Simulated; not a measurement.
## Sn, omega (AlB2-type): geometry optimisation

All numbers below come from DFT, r2SCAN, plane waves (500 eV) with PAW, scalar-relativistic. The PAW files were generated under PBE, with cores re-solved for the functional.

k-point mesh 7×7×10, Fermi-Dirac smearing 0.1 eV, no spin polarisation. Cell and atoms relax.

Starting structure:

```yaml
crystal:
  lattice:
    - [5.410984979, 0.0, 0.0]
    - [-2.7054924895, 4.6860504513, 0.0]
    - [0.0, 0.0, 3.3169337921]
  atoms:
    - { symbol: Sn, position: [0.0, 0.0, 0.0] }
    - { symbol: Sn, position: [0.3333333333, 0.6666666667, 0.5] }
    - { symbol: Sn, position: [0.6666666667, 0.3333333333, 0.5] }
hamiltonian:
  xc: r2scan
  pseudopotentials:
    kind: paw
    paw:
      Sn: "pseudopotentials/Sn.paw"
basis:
  ecutwfc: 500
  fft_grid_basis: typed
kpoints:
  mp_grid: { grid: [7, 7, 10], shift: [0, 0, 0] }
magnetization:
  spin_polarized: false
scf:
  occupations: { method: fermi_dirac, width: 0.1 }
relax:
  max_steps: 60
  f_tol: 0.01
  cell: {}
```

**Question.** What cell does the relaxation end in?

**Answer.** P6/mmm with a = 5.369 Å, c = 3.259 Å (c/a = 0.607); 27.12 Å³ per atom against 28.03 at the start (-3.3 %).

**Question.** How much energy does the relaxation gain?

**Answer.** 4.9 meV per atom.

Path of the relaxation (the plane waves are chosen anew near the end, which can shift the energy a little):

| step | E − E(final) (meV/atom) | V (Å³/atom) | P (GPa) | max force (eV/Å) |
| --- | --- | --- | --- | --- |
| 0 | 4.94 | 28.035 | -1.56 | 0.000 |
| 1 | 0.19 | 26.936 | 0.35 | 0.000 |
| 2 | -0.01 | 27.121 | -0.01 | 0.000 |
| 3 | -0.02 | 27.117 | 0.00 | 0.000 |
| 4 | 0.00 | 27.117 | 0.00 | 0.000 |

The r2SCAN relaxation behind this (3 atoms in its input) took 64 s (wall time) on one thread of Intel Xeon Platinum 8259CL (Skylake/Cascade Lake). The command was `dft run input.yaml --threads 1 --pin off --max-ram 3584MiB --backend cpu --events-out ev --progress --plain --runs-dir out`. The host was shared, so the time is rough. The program was a development build.
